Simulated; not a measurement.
# Co4N: the cost of one run

Computed with an electronic-structure code, driven from Python. Level of theory: DFT LDA, plane waves, PAW.

## (1) The system

Symmetry: Pm-3m, No. 221, cubic system. The conventional cell has a = 3.710 Å, b = 3.710 Å, c = 3.710 Å, α = 90.00°, β = 90.00°, γ = 90.00°. Around Co (site symmetry 4/mmm) lie 2 N at 1.85 Å. Co (site symmetry m-3m) has 12 Co at 2.62 Å in its first shell of neighbours. N (site symmetry m-3m) is surrounded by 6 Co at 1.85 Å.

No structure file is read: the coordinates are typed or built in the script.

## (2) Script

co4n_jij.py

```python
import warnings

import dft
import numpy as np

SETTINGS = {
    "xc": "lda",
    "ecut": 420,
    "k_density": 3.1,
    "filling": "cold",
    "sigma": 0.3,
    "tolerance": 1e-09,
}

warnings.simplefilter("ignore", dft.DeckWarning)

lattice = dft.Lattice.of(
    (3.70953, 0.0, 0.0),
    (0.0, 3.70953, 0.0),
    (0.0, 0.0, 3.70953),
)
sites = [
    ("Co", (0.5, 0.0, 0.0), 1.8),
    ("Co", (0.0, 0.5, 0.0), -1.8),
    ("Co", (0.0, 0.0, 0.5), 1.8),
    ("Co", (0.5, 0.5, 0.5), -1.8),
    ("N", (0.0, 0.0, 0.0), 0.0),
]
xtal = dft.Crystal(lattice=lattice)
for symbol, position, moment in sites:
    xtal = xtal.atom(symbol, position, moment=moment or None)

setup = (
    xtal.calculation()
    .functional(SETTINGS["xc"])
    .basis(SETTINGS["ecut"])
    .kpoints(density=SETTINGS["k_density"])
    .occupations(SETTINGS["filling"], width=SETTINGS["sigma"])
    .spin(dft.SpinTreatment.COLLINEAR)
    .scf(tolerance=SETTINGS["tolerance"], lower_state_search="off")
    .eigenstates(nscf_kmesh=(6, 6, 6))
    .exchange_couplings(magnetic=["Co"])
)
couplings = setup.run(threads=1, pin="off").exchange_couplings().to_plain()
for atom in couplings["atoms"]:
    print(atom["site"]["symbol"], atom["role"], "moment", round(atom["moment_mub"], 3), "muB")
shells = {}
for pair in couplings["pairs"]:
    key = (pair["site"], pair["partner"], round(float(np.linalg.norm(pair["displacement_ang"])), 2))
    shells.setdefault(key, []).append(1000 * pair["coupling_ev"])
print("site partner distance (A)  count  mean J (meV)")
for (i, j, d), values in sorted(shells.items(), key=lambda item: item[0][2])[:8]:
    print(f"{i:4d} {j:7d} {d:12.2f} {len(values):6d} {np.mean(values):13.3f}")
print("mean-field order:", couplings["mean_field_order"])
```

## (3) The run

Command:

```sh
python co4n_jij.py
```

What time and memory should one allow on 1 thread of Arm Neoverse V1, shared host?

About 6.4 min, with a peak of 0.83 GiB.
